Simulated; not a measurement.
Level of theory: DFT PBE, scalar-relativistic, plane waves, PAW. All cells share a 420 eV cutoff and Γ-centred k meshes spaced at most about 0.3 Å⁻¹ (about 0.25 or finer for metals, 2π included). No spin polarisation.

These are static total energies at zero pressure.

Compare these two cells of HfGa2Te3, each relaxed at this level.

A. Space group P-4m2 (No. 115), tetragonal, a = 4.234 Å, c = 8.313 Å. Around Hf lie 4 Te at 2.99 Å, 4 Ga at 3.34 Å and 4 Te at 3.50 Å; Ga has 5 Te at 2.93–3.00 Å, 2 Hf at 3.34 Å and 2 Te at 3.34 Å; Te on a site of symmetry 2mm is surrounded by 5 Ga at 2.93–3.00 Å, 2 Hf at 3.50 Å and 2 Te at 3.50 Å; Te on a site of symmetry -4m2 has 4 Hf at 2.99 Å, 4 Ga at 3.34 Å and 4 Te at 3.50 Å.

B. Space group I4/mmm (No. 139), tetragonal, a = 5.861 Å, c = 12.392 Å. Around Hf lie 4 Te at 2.93 Å; around Ga lie 2 Te at 3.10 Å; Te on a site of symmetry mmm is surrounded by 2 Hf at 2.93 Å, 2 Te at 2.93 Å and 2 Ga at 3.10 Å; Te on a site of symmetry 4/mmm has 4 Te at 2.93 Å.

Question: Which is lower in energy, and by how much?

Answer: A is lower, by 0.54 eV/atom. A has space group P-4m2 (No. 115), 24.8 Å³/atom and no gap on its mesh; B has space group I4/mmm (No. 139), 35.5 Å³/atom and no gap. Counting Te atoms around Ga and Hf (those within 1.25 times the shortest such distance or 1.15 times the sum of covalent radii, 1.27 where that leaves under three; a plus sign parts nearer from farther groups; the shortest distance is added where it exceeds 1.18 times the sum of covalent radii), A has Hf 4+4, Ga 5+2 and B has Hf 4, Ga 2 from 3.1 Å. B holds Te–Te nets (shortest 2.93 Å); in A the shortest Te–Te distance is 3.50 Å. The denser one is the lower, and pressure would at first widen the difference. Both come from invented guesses. The lowest form computed isn't among them: it has space group R-3m (No. 166), 31.5 Å³/atom and lies 205 meV/atom below the best shown.

Spin–orbit coupling, which can matter for Hf and Te, is left out. Cells relaxed within their symmetry can be saddle points. Some structure types and database cells were kept out of the candidates from the start, so a known form may be missing.
